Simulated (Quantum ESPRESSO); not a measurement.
# Ta(100) under a row of overlayers, part 6 of 8

Aim: how a monolayer of each of several elements shifts the work function of Ta(100).

Quantum ESPRESSO 7.5; plane-wave DFT, PBE, GBRV ultrasoft pseudopotentials.

So far. Step 8 (Projections on atomic orbitals, H overlayer): The atomic orbitals miss 0.1 % of the occupied states; for empty states the projections can miss much more. Step 9 (Relaxation with pw.x, O overlayer): The relaxation lowers the energy by 11 meV an atom. On the free atoms the largest force ends at 0.016 eV/Å.

## Step 10: Self-consistent run, O overlayer

O.esm.in

```
&control
  prefix = 'O.esm'
  outdir = './out'
  pseudo_dir = './pseudo'
  calculation = 'scf'
  tprnfor = .true.
/
&system
  ibrav = 0
  nat = 6
  ntyp = 2
  ecutwfc = 40
  ecutrho = 200
  occupations = 'smearing'
  smearing = 'mv'
  degauss = 0.02
  assume_isolated = 'esm'
  esm_bc = 'bc1'
/
&electrons
  conv_thr = 1e-07
  mixing_beta = 0.4
  electron_maxstep = 120
  mixing_mode = 'local-TF'
/
ATOMIC_SPECIES
  Ta  180.9479  ta_pbe_v1.uspp.F.UPF
  O   15.9990  o_pbe_v1.2.uspp.F.UPF
CELL_PARAMETERS angstrom
  3.31000000000000 0.00000000000000 0.00000000000000
  0.00000000000000 3.31000000000000 0.00000000000000
  0.00000000000000 0.00000000000000 25.62000000000000
ATOMIC_POSITIONS crystal
  Ta  0.000000000000 0.000000000000 -0.140805690500
  Ta  0.500000000000 0.500000000000 -0.076207720100
  Ta  0.000000000000 0.000000000000 -0.011609749800
  Ta  0.500000000000 0.500000000000 0.052385647500
  Ta  0.000000000000 0.000000000000 0.119119852900
  O   0.500000000000 0.500000000000 0.140805690500
K_POINTS automatic
  8 8 1 0 0 0
```

The run is started by

```console
OMP_NUM_THREADS=1 mpirun -n 4 pw.x -nk 4 -in O.esm.in > O.esm.out
```

The program printed:

```text
[banner, memory and clock lines left out]
Program PWSCF v.7.5 starts
[citation notice left out]

[...]
Message from routine setup:
[...]
bravais-lattice index     =            0
     lattice parameter (alat)  =       6.2550  a.u.
     unit-cell volume          =    1894.2257 (a.u.)^3
     number of atoms/cell      =            6
     number of atomic types    =            2
     number of electrons       =        71.00
     number of Kohn-Sham states=           43
     kinetic-energy cutoff     =      40.0000  Ry
     charge density cutoff     =     200.0000  Ry
     scf convergence threshold =      1.0E-07
     mixing beta               =       0.4000
     number of iterations used =            8  local-TF  mixing
     Exchange-correlation= SLA  PW   PBE  PBE
                           (   1   4   3   4   0   0   0)

     Effective Screening Medium Method
     Boundary Conditions: Vacuum-Slab-Vacuum
     total charge in unit cell        =   0.0000
     grid points for fit at edges     =        4

[...]
PseudoPot. # 1 for Ta read from file:
     ./pseudo/ta_pbe_v1.uspp.F.UPF
     Pseudo is Ultrasoft + core correction, Zval = 13.0
     Generated by new atomic code, or converted to UPF format
     Using radial grid of  921 points,  7 beta functions with:
                l(1) =   0
                l(2) =   0
                l(3) =   1
                l(4) =   1
                l(5) =   2
                l(6) =   2
                l(7) =   3
     Q(r) pseudized with  6 coefficients,  rinner =    1.300   1.300   1.300
                                                       1.300   1.300   1.300
                                                       1.300

     PseudoPot. # 2 for O  read from file:
     ./pseudo/o_pbe_v1.2.uspp.F.UPF
     Pseudo is Ultrasoft + core correction, Zval =  6.0
     Generated by new atomic code, or converted to UPF format
     Using radial grid of  737 points,  5 beta functions with:
                l(1) =   0
                l(2) =   0
                l(3) =   1
                l(4) =   1
                l(5) =   2
     Q(r) pseudized with  8 coefficients,  rinner =    0.900   0.900   0.900
                                                       0.900   0.900

     atomic species   valence    mass     pseudopotential
     Ta               13.00   180.94790     Ta( 1.00)
     O                 6.00    15.99900     O ( 1.00)

      8 Sym. Ops. (no inversion) found

[...]
number of k points=    15  Marzari-Vanderbilt smearing, width (Ry)=  0.0200
[...]
Dense  grid:    90381 G-vectors     FFT dimensions: (  30,  30, 225)

     Smooth grid:    64803 G-vectors     FFT dimensions: (  25,  25, 200)

     Initial potential from superposition of free atoms

     starting charge      70.9944, renormalised to      71.0000

     negative rho (up, down):  4.702E-01 0.000E+00
     Starting wfcs are   69 randomized atomic wfcs

     per-process dynamical memory:   103.7 Mb

     Self-consistent Calculation

     iteration #  1     ecut=    40.00 Ry     beta= 0.40
     Davidson diagonalization with overlap
     ethr =  1.00E-02,  avg # of iterations =  1.5

     negative rho (up, down):  4.742E-01 0.000E+00

     total energy              =    -741.51693932 Ry
     estimated scf accuracy    <       4.35627361 Ry

     iteration #  2     ecut=    40.00 Ry     beta= 0.40
[...]
negative rho (up, down):  4.871E-01 0.000E+00

[...]
total energy              =    -741.09406518 Ry
     estimated scf accuracy    <       2.52628936 Ry

     iteration #  3     ecut=    40.00 Ry     beta= 0.40
[...]
negative rho (up, down):  4.783E-01 0.000E+00

[...]
total energy              =    -741.19641861 Ry
     estimated scf accuracy    <       1.24989306 Ry

     iteration #  4     ecut=    40.00 Ry     beta= 0.40
[...]
negative rho (up, down):  4.829E-01 0.000E+00

[...]
total energy              =    -741.59135359 Ry
     estimated scf accuracy    <       2.32273740 Ry

     iteration #  5     ecut=    40.00 Ry     beta= 0.40
[...]
negative rho (up, down):  4.865E-01 0.000E+00

[...]
total energy              =    -741.43418160 Ry
     estimated scf accuracy    <       1.84768512 Ry

     iteration #  6     ecut=    40.00 Ry     beta= 0.40
[...]
negative rho (up, down):  4.865E-01 0.000E+00

[...]
total energy              =    -741.49462360 Ry
     estimated scf accuracy    <       0.43216457 Ry

[...]
iteration # 48     ecut=    40.00 Ry     beta= 0.40
[...]
negative rho (up, down):  4.903E-01 0.000E+00

[...]
total energy              =    -741.57285702 Ry
     estimated scf accuracy    <       0.00000060 Ry

     iteration # 49     ecut=    40.00 Ry     beta= 0.40
[...]
negative rho (up, down):  4.903E-01 0.000E+00

[...]
total energy              =    -741.57285029 Ry
     estimated scf accuracy    <       0.00000052 Ry

     iteration # 50     ecut=    40.00 Ry     beta= 0.40
[...]
negative rho (up, down):  4.903E-01 0.000E+00

[...]
total energy              =    -741.57285341 Ry
     estimated scf accuracy    <       0.00000019 Ry

     iteration # 51     ecut=    40.00 Ry     beta= 0.40
[...]
negative rho (up, down):  4.903E-01 0.000E+00

[...]
End of self-consistent calculation

          k = 0.0000 0.0000 0.0000 (  8049 PWs)   bands (ev):

   -72.6975 -71.9512 -71.0483 -70.9485 -70.7729 -39.1554 -39.1554 -38.9614
   -38.4732 -38.2990 -38.2990 -37.7623 -37.5752 -37.5752 -37.5562 -37.3485
   -37.3485 -37.1295 -36.9699 -36.9699 -23.6533 -11.0673  -9.8105  -8.9419
    -8.6338  -8.6338  -7.4523  -7.4220  -6.9603  -6.7220  -5.2158  -3.7709
    -3.7127  -3.5830  -3.5830  -3.1684  -3.1228  -3.1228  -3.0915  -2.5526
    -2.4993  -2.4992  -2.4401

          k = 0.0000 0.1250 0.0000 (  8071 PWs)   bands (ev):

   -72.6963 -71.9499 -71.0457 -70.9463 -70.7750 -39.1937 -39.1497 -38.9613
   -38.4768 -38.3343 -38.2910 -37.7656 -37.6622 -37.5570 -37.4896 -37.3941
   -37.3494 -37.0955 -36.9908 -36.9897 -23.5877 -10.8126  -9.8074  -9.1332
    -8.8467  -8.7136  -7.2996  -7.0891  -6.7866  -6.4251  -5.1059  -4.0118
    -3.8523  -3.8472  -3.5274  -3.4177  -3.2039  -2.9799  -2.8422  -2.8203
    -2.5875  -1.8746  -1.8511

[...]
the Fermi energy is    -3.6151 ev

!    total energy              =    -741.57285054 Ry
     estimated scf accuracy    <       0.00000006 Ry
     smearing contrib. (-TS)   =       0.00309970 Ry
     internal energy E=F+TS    =    -741.57595024 Ry

     The total energy is F=E-TS. E is the sum of the following terms:
     one-electron contribution =    8849.07934479 Ry
     hartree contribution      =   -4445.37136394 Ry
     xc contribution           =    -218.08542640 Ry
     ewald contribution        =   -4927.19850469 Ry

     convergence has been achieved in  51 iterations

     negative rho (up, down):  4.903E-01 0.000E+00

     Forces acting on atoms (cartesian axes, Ry/au):

     atom    1 type  1   force =     0.00000000    0.00000000    0.05158355
     atom    2 type  1   force =     0.00000000    0.00000000   -0.04483461
     atom    3 type  1   force =     0.00000000    0.00000000   -0.00654278
     atom    4 type  1   force =     0.00000000    0.00000000   -0.00075455
     atom    5 type  1   force =     0.00000000    0.00000000   -0.00005464
     atom    6 type  2   force =     0.00000000    0.00000000    0.00083121

     Total force =     0.068666     Total SCF correction =     0.000506

[...]
```

The job ended after 2.9 min (4 MPI ranks of Arm Neoverse V1, shared host; peak memory 1.1 GiB; 11 min of CPU time).

This step gave:

- free energy: -10089.6126 eV
- Fermi energy: -3.615 eV
- vacuum line at the lower end of the cell, over the Fermi level: 3.959 eV
- vacuum line at the upper end of the cell, over the Fermi level: 3.271 eV

The potential energy, planar mean oscillates, so the rows of the table below give means over windows of 1 Å about each position, cut where the curve ends. Its maxima inside the range that stand out by 2 % of the span (Å: eV): -1.9: -4.86, -0.3: -4.69, 1.4: -4.88. Its minima: -2.9: -6.22, -1.1: -6.10, 0.6: -6.21, 3.5: -12.8.

Electrostatic potential energy of an electron; zero at the Fermi level. Table of potential energy, planar mean by z; means over each step:

| z (Å) | potential energy, planar mean (eV) |
| --- | --- |
| -12 | 3.96 |
| -11 | 3.96 |
| -10 | 3.96 |
| -9 | 3.96 |
| -8 | 3.95 |
| -7 | 3.92 |
| -6 | 3.63 |
| -5 | 1.39 |
| -4 | -4.51 |
| -3 | -5.91 |
| -2 | -5.15 |
| -1 | -5.66 |
| 0 | -5.22 |
| 1 | -5.48 |
| 2 | -5.69 |
| 3 | -8.74 |
| 4 | -5.41 |
| 5 | 2.69 |
| 6 | 3.23 |
| 7 | 3.27 |
| 8 | 3.27 |
| 9 | 3.27 |
| 10 | 3.27 |
| 11 | 3.27 |
| 12 | 3.27 |

The covered face stands at 3.27 eV against 3.75 eV when clean.

Inside the slab this potential holds the local part of the pseudopotentials, which can be repulsive at the nuclei; only its value in the vacuum has a meaning of its own.

## Step 11: Projected density of states, O overlayer

O.pdos.in

```
&projwfc
  prefix = 'O.esm'
  outdir = './out'
  filpdos = 'O.pdos'
  Emin = -11.615
  Emax = 0.385
  DeltaE = 0.1
  ngauss = 0
  degauss = 0.01
/
```

The run is started by

```console
OMP_NUM_THREADS=1 mpirun -n 4 projwfc.x -in O.pdos.in > O.pdos.out
```

The program printed:

```text
[banner, memory and clock lines left out]
Program PROJWFC v.7.5 starts

          URL

     ./out/O.esm.save/

     IMPORTANT: XC functional enforced from input :
     Exchange-correlation= PBE
                           (   1   4   3   4   0   0   0)
     Any further DFT definition will be discarded
     Please, verify this is what you really want

     negative rho (up, down):  4.903E-01 0.000E+00

     Gaussian broadening (read from input): ngauss,degauss=   0    0.010000

     Calling projwave ....
     one sub-group per band group will be used

     linear algebra parallelized on   4 procs

  Problem Sizes
  natomwfc =           69
  nx       =           35
  nbnd     =           43
  nkstot   =           15
  npwx     =         2104
  nkb      =          138

     Atomic states used for projection
     (read from pseudopotential files):

     state #   1: atom   1 (Ta ), wfc  1 (l=0 m= 1)
     state #   2: atom   1 (Ta ), wfc  2 (l=1 m= 1)
     state #   3: atom   1 (Ta ), wfc  2 (l=1 m= 2)
     state #   4: atom   1 (Ta ), wfc  2 (l=1 m= 3)
     state #   5: atom   1 (Ta ), wfc  3 (l=2 m= 1)
     state #   6: atom   1 (Ta ), wfc  3 (l=2 m= 2)
     state #   7: atom   1 (Ta ), wfc  3 (l=2 m= 3)
     state #   8: atom   1 (Ta ), wfc  3 (l=2 m= 4)
     state #   9: atom   1 (Ta ), wfc  3 (l=2 m= 5)
     state #  10: atom   1 (Ta ), wfc  4 (l=0 m= 1)
     state #  11: atom   1 (Ta ), wfc  5 (l=1 m= 1)
     state #  12: atom   1 (Ta ), wfc  5 (l=1 m= 2)
     state #  13: atom   1 (Ta ), wfc  5 (l=1 m= 3)
     state #  14: atom   2 (Ta ), wfc  1 (l=0 m= 1)
     state #  15: atom   2 (Ta ), wfc  2 (l=1 m= 1)
     state #  16: atom   2 (Ta ), wfc  2 (l=1 m= 2)
     state #  17: atom   2 (Ta ), wfc  2 (l=1 m= 3)
     state #  18: atom   2 (Ta ), wfc  3 (l=2 m= 1)
     state #  19: atom   2 (Ta ), wfc  3 (l=2 m= 2)
     state #  20: atom   2 (Ta ), wfc  3 (l=2 m= 3)
     state #  21: atom   2 (Ta ), wfc  3 (l=2 m= 4)
     state #  22: atom   2 (Ta ), wfc  3 (l=2 m= 5)
     state #  23: atom   2 (Ta ), wfc  4 (l=0 m= 1)
     state #  24: atom   2 (Ta ), wfc  5 (l=1 m= 1)
     state #  25: atom   2 (Ta ), wfc  5 (l=1 m= 2)
     state #  26: atom   2 (Ta ), wfc  5 (l=1 m= 3)
     state #  27: atom   3 (Ta ), wfc  1 (l=0 m= 1)
     state #  28: atom   3 (Ta ), wfc  2 (l=1 m= 1)
     state #  29: atom   3 (Ta ), wfc  2 (l=1 m= 2)
     state #  30: atom   3 (Ta ), wfc  2 (l=1 m= 3)
     state #  31: atom   3 (Ta ), wfc  3 (l=2 m= 1)
     state #  32: atom   3 (Ta ), wfc  3 (l=2 m= 2)
     state #  33: atom   3 (Ta ), wfc  3 (l=2 m= 3)
     state #  34: atom   3 (Ta ), wfc  3 (l=2 m= 4)
     state #  35: atom   3 (Ta ), wfc  3 (l=2 m= 5)
     state #  36: atom   3 (Ta ), wfc  4 (l=0 m= 1)
     state #  37: atom   3 (Ta ), wfc  5 (l=1 m= 1)
     state #  38: atom   3 (Ta ), wfc  5 (l=1 m= 2)
     state #  39: atom   3 (Ta ), wfc  5 (l=1 m= 3)
     state #  40: atom   4 (Ta ), wfc  1 (l=0 m= 1)
     state #  41: atom   4 (Ta ), wfc  2 (l=1 m= 1)
     state #  42: atom   4 (Ta ), wfc  2 (l=1 m= 2)
     state #  43: atom   4 (Ta ), wfc  2 (l=1 m= 3)
     state #  44: atom   4 (Ta ), wfc  3 (l=2 m= 1)
     state #  45: atom   4 (Ta ), wfc  3 (l=2 m= 2)
     state #  46: atom   4 (Ta ), wfc  3 (l=2 m= 3)
     state #  47: atom   4 (Ta ), wfc  3 (l=2 m= 4)
     state #  48: atom   4 (Ta ), wfc  3 (l=2 m= 5)
     state #  49: atom   4 (Ta ), wfc  4 (l=0 m= 1)
     state #  50: atom   4 (Ta ), wfc  5 (l=1 m= 1)
     state #  51: atom   4 (Ta ), wfc  5 (l=1 m= 2)
     state #  52: atom   4 (Ta ), wfc  5 (l=1 m= 3)
     state #  53: atom   5 (Ta ), wfc  1 (l=0 m= 1)
     state #  54: atom   5 (Ta ), wfc  2 (l=1 m= 1)
     state #  55: atom   5 (Ta ), wfc  2 (l=1 m= 2)
     state #  56: atom   5 (Ta ), wfc  2 (l=1 m= 3)
     state #  57: atom   5 (Ta ), wfc  3 (l=2 m= 1)
     state #  58: atom   5 (Ta ), wfc  3 (l=2 m= 2)
     state #  59: atom   5 (Ta ), wfc  3 (l=2 m= 3)
     state #  60: atom   5 (Ta ), wfc  3 (l=2 m= 4)
     state #  61: atom   5 (Ta ), wfc  3 (l=2 m= 5)
     state #  62: atom   5 (Ta ), wfc  4 (l=0 m= 1)
     state #  63: atom   5 (Ta ), wfc  5 (l=1 m= 1)
     state #  64: atom   5 (Ta ), wfc  5 (l=1 m= 2)
     state #  65: atom   5 (Ta ), wfc  5 (l=1 m= 3)
     state #  66: atom   6 (O  ), wfc  1 (l=0 m= 1)
     state #  67: atom   6 (O  ), wfc  2 (l=1 m= 1)
     state #  68: atom   6 (O  ), wfc  2 (l=1 m= 2)
     state #  69: atom   6 (O  ), wfc  2 (l=1 m= 3)

[... projections of each state ...]
Lowdin Charges:

     Atom #   1: total charge =  12.8808, s =  2.4382,
     Atom #   1: total charge =  12.8808, p =  6.7990, pz=  2.1926, px=  2.3032, py=  2.3032,
     Atom #   1: total charge =  12.8808, d =  3.6436, dz2=  0.7501, dxz=  0.7085, dyz=  0.7085, dx2-y2=  0.7339, dxy=  0.7426,
     Atom #   2: total charge =  13.0995, s =  2.3000,
     Atom #   2: total charge =  13.0995, p =  7.0023, pz=  2.3533, px=  2.3245, py=  2.3245,
     Atom #   2: total charge =  13.0995, d =  3.7972, dz2=  0.6604, dxz=  0.8428, dyz=  0.8428, dx2-y2=  0.6243, dxy=  0.8270,
     Atom #   3: total charge =  12.9980, s =  2.2760,
     Atom #   3: total charge =  12.9980, p =  6.9344, pz=  2.3036, px=  2.3154, py=  2.3154,
     Atom #   3: total charge =  12.9980, d =  3.7875, dz2=  0.5918, dxz=  0.8341, dyz=  0.8341, dx2-y2=  0.6812, dxy=  0.8463,
     Atom #   4: total charge =  12.9980, s =  2.2748,
     Atom #   4: total charge =  12.9980, p =  6.9516, pz=  2.2862, px=  2.3327, py=  2.3327,
     Atom #   4: total charge =  12.9980, d =  3.7715, dz2=  0.5781, dxz=  0.8663, dyz=  0.8663, dx2-y2=  0.6403, dxy=  0.8205,
     Atom #   5: total charge =  12.5639, s =  2.3201,
     Atom #   5: total charge =  12.5639, p =  6.6745, pz=  2.1889, px=  2.2428, py=  2.2428,
     Atom #   5: total charge =  12.5639, d =  3.5693, dz2=  0.5582, dxz=  0.9357, dyz=  0.9357, dx2-y2=  0.7234, dxy=  0.4162,
     Atom #   6: total charge =   6.3911, s =  1.6750,
     Atom #   6: total charge =   6.3911, p =  4.7161, pz=  1.6212, px=  1.5475, py=  1.5475,
     Atom #   6: total charge =   6.3911, d =  0.0000, dz2=  0.0000, dxz=  0.0000, dyz=  0.0000, dx2-y2=  0.0000, dxy=  0.0000,
     Spilling Parameter:   0.0010

Note: The following floating-point exceptions are signalling: IEEE_DIVIDE_BY_ZERO IEEE_UNDERFLOW_FLAG
Note: The following floating-point exceptions are signalling: IEEE_DIVIDE_BY_ZERO IEEE_UNDERFLOW_FLAG
Note: The following floating-point exceptions are signalling: IEEE_DIVIDE_BY_ZERO IEEE_UNDERFLOW_FLAG
Note: The following floating-point exceptions are signalling: IEEE_DIVIDE_BY_ZERO IEEE_UNDERFLOW_FLAG
```

Elapsed: 1.8 s, on 4 MPI ranks; peak memory 0.17 GiB; 6.8 s of CPU time.

Numbers from this step:

* spilling of the projection: 0.001

Projected DOS an atom over height of the atomic layer and energy from the Fermi level. Columns are the atomic layers from the bottom up.

Ten even steps from '0' (0.00 states/eV) to '9' (2.79 states/eV), each cell a mean:
```
611160
921130
832230
432340
545420
557420
545330
442330
122430
342210
343210
222200
122100
011000
010001
000004
000129
000139
000002
000124
000012
000000
```
Columns: height of the atomic layer (Å) from -3.61 to 3.61 (not evenly spaced); rows upwards: energy from the Fermi level (eV) from -8.00 to 1.20.

The atomic orbitals miss 0.1 % of the occupied states; for empty states the projections can miss much more.

[end of part 6 of 8]

[Logs are printed without paths, hosts, clocks, repeated set-up lines and the standing remarks that a program may print on its own settings, such as how far it seeks lower states.]

[Hosts, paths, dates, database ids (printed as entryN), source tags and the programs' standing remarks are cut or masked in the printed files.]

[Maps of the electrostatic potential energy from the unnamed code leave out the sawtooth potential of an applied field or a dipole correction, so their vacuum need not be flat; planar profiles and work functions include it.]
